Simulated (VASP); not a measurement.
# In (Fd-3m) in VASP: electric field gradients with PBE

Aim: the electric field gradients of In with PBE.

Program: VASP 6.6.1. These are calculated values, not measurements. Logs are shortened: lines on timing, memory, paths and dates and some standing lists are left out, and cuts for length are marked.

## (1) The undisturbed crystal

The structure is cubic, space group Fd-3m (No. 227). The conventional cell has a = 6.730 Å, b = 6.730 Å, c = 6.730 Å, α = 90.00°, β = 90.00°, γ = 90.00°. Around In (site symmetry -43m) lie 4 In at 2.91 Å.

This isn't the form of In at room conditions, which is tetragonal.

## (2) Electric field gradients, PBE (volume scaled by 0.9405, PAW files)

INCAR

```
ALGO     = Normal         # electronic algorithm
EDIFF    = 1E-8           # SCF threshold, eV
ENCUT    = 520            # plane-wave cutoff, eV
GGA      = PE             # functional
ISIF     = 2              # what is computed and relaxed
ISMEAR   = -1             # smearing method
LASPH    = True           # aspherical terms in the spheres
LCHARG   = False          # write CHGCAR
LEFG     = True         
LREAL    = False          # projectors in reciprocal space
LWAVE    = False          # write WAVECAR
NBANDS   = 20             # bands
NELM     = 100            # most SCF steps
PREC     = Accurate       # precision mode
SIGMA    = 0.05           # smearing width, eV
```

KPOINTS

```
k-points
0
Gamma
  9 9 9
```

POSCAR

```
In
1.0
    0.0000000000      3.2966695890      3.2966695890
    3.2966695890      0.0000000000      3.2966695890
    3.2966695890      3.2966695890      0.0000000000
In
2
Direct
    0.0000000000      0.0000000000      0.0000000000
    0.2500000000      0.2500000000      0.2500000000
```

Potentials or basis: VASP PAW PBE potentials, release 64 (In_d).

Run with:

```sh
$ cat potpaw_PBE.64/In_d/POTCAR > POTCAR
$ mpirun -np 1 vasp_std > vasp.out
```

OUTCAR:

```text
EDIFF = 1E-8
   ENCUT = 520
   GGA = PE
   ISIF = 2
   ISMEAR = -1
   LASPH = True
   LREAL = False
   NELM = 100
   PREC = Accurate

 ion  position               nearest neighbor table
   1  0.000  0.000  0.000-   2 2.85   2 2.85   2 2.85   2 2.85
   2  0.250  0.250  0.250-   1 2.85   1 2.85   1 2.85   1 2.85

  LATTYP: Found a face centered cubic cell.
 ALAT       =     6.5933391780

  Lattice vectors:

 A1 = (   0.0000000000,   3.2966695890,   3.2966695890)
 A2 = (   3.2966695890,   0.0000000000,   3.2966695890)
 A3 = (   3.2966695890,   3.2966695890,   0.0000000000)

Analysis of symmetry for initial positions (statically):
=====================================================================
 Subroutine PRICEL returns:
 Original cell was already a primitive cell.

 Routine SETGRP: Setting up the symmetry group for a
 face centered cubic supercell.

 Subroutine GETGRP returns: Found 48 space group operations
 (whereof 24 operations were pure point group operations)
 out of a pool of 48 trial point group operations.

The static configuration has the point symmetry T_d .
 The point group associated with its full space group is O_h .

Analysis of symmetry for dynamics (positions and initial velocities):
=====================================================================
 Subroutine PRICEL returns:
 Original cell was already a primitive cell.

 Routine SETGRP: Setting up the symmetry group for a
 face centered cubic supercell.

 Subroutine GETGRP returns: Found 48 space group operations
 (whereof 24 operations were pure point group operations)
 out of a pool of 48 trial point group operations.

The dynamic configuration has the point symmetry T_d .
 The point group associated with its full space group is O_h .

 Subroutine INISYM returns: Found 48 space group operations
 (whereof 24 operations are pure point group operations),
 and found     1 'primitive' translations

----------------------------------------------------------------------------------------

                                     Primitive cell

  volume of cell :      71.6566

  direct lattice vectors                    reciprocal lattice vectors
     0.000000000  3.296669589  3.296669589    -0.151668217  0.151668217  0.151668217
     3.296669589  0.000000000  3.296669589     0.151668217 -0.151668217  0.151668217
     3.296669589  3.296669589  0.000000000     0.151668217  0.151668217 -0.151668217

  length of vectors
     4.662194843  4.662194843  4.662194843     0.262697058  0.262697058  0.262697058

  position of ions in fractional coordinates (direct lattice)
     0.000000000  0.000000000  0.000000000
     0.250000000  0.250000000  0.250000000

  ion indices of the primitive-cell ions
   primitive index   ion index
                 1           1
                 2           2

----------------------------------------------------------------------------------------

 KPOINTS: k-points

Automatic generation of k-mesh.
 Grid dimensions read from file:
 generate k-points for:    9    9    9

 Generating k-lattice:

  Cartesian coordinates                     Fractional coordinates (reciprocal lattice)
    -0.016852024  0.016852024  0.016852024     0.111111111  0.000000000  0.000000000
     0.016852024 -0.016852024  0.016852024     0.000000000  0.111111111  0.000000000
     0.016852024  0.016852024 -0.016852024     0.000000000  0.000000000  0.111111111

  Length of vectors
     0.029188562  0.029188562  0.029188562

  Shift w.r.t. Gamma in fractional coordinates (k-lattice)
     0.000000000  0.000000000  0.000000000

 Subroutine IBZKPT returns following result:
 ===========================================

 Found     35 irreducible k-points:

 Following reciprocal coordinates:
            Coordinates               Weight
  0.000000  0.000000  0.000000      1.000000
  0.111111  0.000000  0.000000      8.000000
  0.222222  0.000000  0.000000      8.000000
  0.333333  0.000000  0.000000      8.000000
  0.444444  0.000000  0.000000      8.000000
  0.111111  0.111111  0.000000      6.000000
[... 16 lines left out ...]
 -0.333333  0.333333  0.000000     12.000000
  0.444444  0.444444  0.000000      6.000000
 [... further k-points ...]
   k-points           NKPTS =     35   k-points in BZ     NKDIM =     35   number of bands    NBANDS=     20
   number of dos      NEDOS =    301   number of ions     NIONS =      2
   total plane-waves  NPLWV =  46656
   dimension x,y,z NGX =    36 NGY =   36 NGZ =   36
   dimension x,y,z NGXF=    72 NGYF=   72 NGZF=   72
   ions per type =               2
   NGX,Y,Z   is equivalent  to a cutoff of  12.84, 12.84, 12.84 a.u.
   NGXF,Y,Z  is equivalent  to a cutoff of  25.67, 25.67, 25.67 a.u.
 SYSTEM =  unknown system
   PREC   = accura    normal or accurate (medium, high low for compatibility)
   ISTART =      0    job   : 0-new  1-cont  2-samecut
   ICHARG =      2    charge: 1-file 2-atom 10-const
   ISPIN  =      1    spin polarized calculation?
   LNONCOLLINEAR =      F non collinear calculations
   LSORBIT =      F    spin-orbit coupling
   LASPH  =      T    aspherical Exc in radial PAW
   ENCUT  =  520.0 eV  38.22 Ry    6.18 a.u.   8.67  8.67  8.67*2*pi/ulx,y,z
   NELM   =    100;   NELMIN=  2; NELMDL= -5     # of ELM steps
   EDIFF  = 0.1E-07   stopping-criterion for ELM
   LREAL  =      F    real-space projection
   EDIFFG = 0.1E-06   stopping-criterion for IOM
   NSW    =      0    number of steps for IOM
   IBRION =     -1    ionic relax: 0-MD 1-quasi-New 2-CG
   NFREE  =      0    steps in history (QN), initial steepest desc. (CG)
   ISIF   =      2    stress and relaxation
   ISYM   =      2    0-nonsym 1-usesym 2-fastsym
   POTIM  = 0.5000    time-step for ionic-motion
   TEBEG  =    0.0;   TEEND  =   0.0 temperature during run
   PSTRESS=    0.0 pullay stress
   NELECT =      26.0000    total number of electrons
   NUPDOWN=      -1.0000    fix difference up-down
   EMIN   =  10.00;   EMAX   =-10.00  energy-range for DOS
   EFERMI =   0.00;   METHOD = LEGACY
   ISMEAR =    -1;   SIGMA  =   0.05  broadening in eV -4-tet -1-fermi 0-gaus
   EFERMI_NEDOS =   21; number of points for ismear=-14 and -15
   IALGO  =     38    algorithm
   IMIX   =      4    mixing-type and parameters
     AMIX     =   0.40;   BMIX     =  1.00
     AMIX_MAG =   1.60;   BMIX_MAG =  1.00
  volume/ion in A,a.u.               =      35.83       241.78
  Fermi-wavevector in a.u.,A,eV,Ry     =   1.167653  2.206545 18.550372  1.363414
  Thomas-Fermi vector in A             =   2.304150
   LORBIT       =      0    0 simple, 1 ext, 2 COOP (PROOUT), +10 PAW based schemes
   GGA     = PE    functional components
   LHFCALC =     F    Hartree Fock is set to
   AEXX    =    0.0000 exact exchange contribution
   IVDW    =     0    specifies the selected vdW correction
   LEPSILON=     F    determine dielectric tensor
   LRPA    =     F    only Hartree local field effects (RPA)
 non-spin polarized calculation
  energy-cutoff  :      520.00
  volume of cell :       71.66
 maximum number of plane-waves:      1948
   NGX = 17   NGY = 17   NGZ = 17

 number of electron      26.0000010 magnetization

 Free energy of the ion-electron system (eV)
  ---------------------------------------------------
  ext. energy  EPLUGINS =         0.00000000
  ---------------------------------------------------
  free energy    TOTEN  =        -4.42700537 eV

  energy without entropy =       -4.41248916  energy(sigma->0) =       -4.41974727

 E-fermi :   4.0852     XC(G=0):  -8.5437

 val. band max:        4.0509590768   @ k =   0.3333   0.3333   0.0000
 cond. band min:       4.1032561208   @ k =   0.4444   0.3333   0.1111
 fundamental gap:      0.0522970440
 Fermi energy:         4.0851503841

 k-point     1 :       0.0000    0.0000    0.0000
  band No.  band energies     occupation
      1     -10.5949      2.00000
      2     -10.5949      2.00000
      3     -10.5949      2.00000
      4     -10.5265      2.00000
      5     -10.5265      2.00000
      6     -10.0808      2.00000
[... 12 lines left out ...]
     19      10.1960      0.00000
     20      13.2836      0.00000

 k-point     2 :       0.1111    0.0000    0.0000
  band No.  band energies     occupation
      1     -10.6101      2.00000
      2     -10.6101      2.00000
      3     -10.5916      2.00000
      4     -10.5052      2.00000
      5     -10.5052      2.00000
      6     -10.0964      2.00000
[... 12 lines left out ...]
     19      10.9333      0.00000
     20      12.4919      0.00000

 k-point     3 :       0.2222    0.0000    0.0000
  band No.  band energies     occupation
      1     -10.6298      2.00000
      2     -10.6298      2.00000
      3     -10.5831      2.00000
      4     -10.4714      2.00000
      5     -10.4714      2.00000
      6     -10.1198      2.00000
[... 12 lines left out ...]
     19      11.4168      0.00000
     20      12.2003      0.00000

 k-point     4 :       0.3333    0.0000    0.0000
  band No.  band energies     occupation
      1     -10.6403      2.00000
      2     -10.6403      2.00000
      3     -10.5733      2.00000
      4     -10.4485      2.00000
      5     -10.4485      2.00000
      6     -10.1334      2.00000
[... 12 lines left out ...]
     19      11.8891      0.00000
     20      12.7956      0.00000

 k-point     5 :       0.4444    0.0000    0.0000
  band No.  band energies     occupation
      1     -10.6435      2.00000
      2     -10.6435      2.00000
      3     -10.5668      2.00000
      4     -10.4398      2.00000
      5     -10.4398      2.00000
      6     -10.1366      2.00000
[... 12 lines left out ...]
     19      13.5700      0.00000
     20      13.9327      0.00000
[... 353 lines left out ...]
      6     -10.2647      2.00000
[... 12 lines left out ...]
     19      14.7093      0.00000
     20      15.0683      0.00000

 k-point    22 :      -0.4444    0.3333    0.0000
  band No.  band energies     occupation
      1     -10.6951      2.00000
      2     -10.6623      2.00000
      3     -10.5083      2.00000
      4     -10.3778      2.00000
      5     -10.3249      2.00000
      6     -10.2716      2.00000
[... 12 lines left out ...]
     19      13.4324      0.00000
     20      14.0801      0.00000

 k-point    23 :      -0.3333    0.3333    0.0000
  band No.  band energies     occupation
      1     -10.7020      2.00000
      2     -10.6663      2.00000
      3     -10.4945      2.00000
      4     -10.3387      2.00000
      5     -10.3192      2.00000
      6     -10.3036      2.00000
[... 12 lines left out ...]
     19      11.7865      0.00000
     20      12.8230      0.00000

 k-point    24 :       0.4444    0.4444    0.0000
  band No.  band energies     occupation
      1     -10.6594      2.00000
      2     -10.6594      2.00000
      3     -10.5435      2.00000
      4     -10.4592      2.00000
      5     -10.3166      2.00000
      6     -10.2300      2.00000
[... 12 lines left out ...]
     19      14.5653      0.00000
     20      15.6647      0.00000

 [... further k-points ...]

------------------------ aborting loop because EDIFF is reached ----------------------------------------

  FORCE on cell =-STRESS in cart. coord.  units (eV):
  Direction    XX          YY          ZZ          XY          YZ          ZX
  --------------------------------------------------------------------------------------
  -------------------------------------------------------------------------------------
  Total        0.7051388      0.7051388      0.7051388      0.0000000     -0.0000000      0.0000000
  in kB       15.7662690     15.7662690     15.7662690      0.0000000     -0.0000000      0.0000000
  external PRESSURE =      15.7662690 kB  Pullay stress =       0.0000000 kB

 VOLUME and BASIS-vectors are now :
 -----------------------------------------------------------------------------
  energy-cutoff  :      520.00
  volume of cell :       71.66
      direct lattice vectors                 reciprocal lattice vectors
     0.000000000  3.296669589  3.296669589    -0.151668217  0.151668217  0.151668217
     3.296669589  0.000000000  3.296669589     0.151668217 -0.151668217  0.151668217
     3.296669589  3.296669589  0.000000000     0.151668217  0.151668217 -0.151668217

 POSITION                                       TOTAL-FORCE (eV/Angst)
 -----------------------------------------------------------------------------------
      0.00000      0.00000      0.00000        -0.000000     -0.000000     -0.000000
      1.64833      1.64833      1.64833         0.000000      0.000000      0.000000
 -----------------------------------------------------------------------------------
    total drift:                                0.000000      0.000000      0.000000

  FREE ENERGIE OF THE ION-ELECTRON SYSTEM (eV)
  ---------------------------------------------------
  free  energy   TOTEN  =        -4.4270053741 eV

  energy  without entropy=       -4.4124891592  energy(sigma->0) =       -4.41974727

 Electric field gradients (V/A^2)
---------------------------------------------------------------------
 ion       V_xx      V_yy      V_zz      V_xy      V_xz      V_yz
---------------------------------------------------------------------
   1      -0.000     0.000    -0.000     0.002     0.002     0.002
   2      -0.000     0.000    -0.000     0.002     0.002     0.002
---------------------------------------------------------------------

 Electric field gradients after diagonalization (V/A^2)
 (convention: |V_zz| > |V_xx| > |V_yy|)
----------------------------------------------------------------------
 ion       V_xx      V_yy      V_zz     asymmetry (V_yy - V_xx)/ V_zz
----------------------------------------------------------------------
   1      -0.002    -0.002     0.005       0.000
   2      -0.002    -0.002     0.005       0.000
----------------------------------------------------------------------

           NMR quadrupolar parameters

 Cq : quadrupolar parameter    Cq=e*Q*V_zz/h
 eta: asymmetry parameters     (V_yy - V_xx)/ V_zz
 Q  : nuclear electric quadrupole moment in mb (millibarn)
----------------------------------------------------------------------
 ion       Cq(MHz)       eta       Q (mb)
----------------------------------------------------------------------
   1       0.000       0.000       1.000
   2       0.000       0.000       1.000
----------------------------------------------------------------------
```

It took 19 s on 1 thread of Intel Xeon 6975P-C (Granite Rapids), shared host; peak memory 0.21 GiB.

What came out:

```
Free energy            : -4.4270 eV
Pressure               : 1.6 GPa
Band gap on the k mesh : none (metal or under the smearing width)
```

Electric field gradients, principal values (V/Å²):
```tsv
atom	Vxx	Vyy	Vzz
1 In	-0.002	-0.002	0.005
2 In	-0.002	-0.002	0.005
```
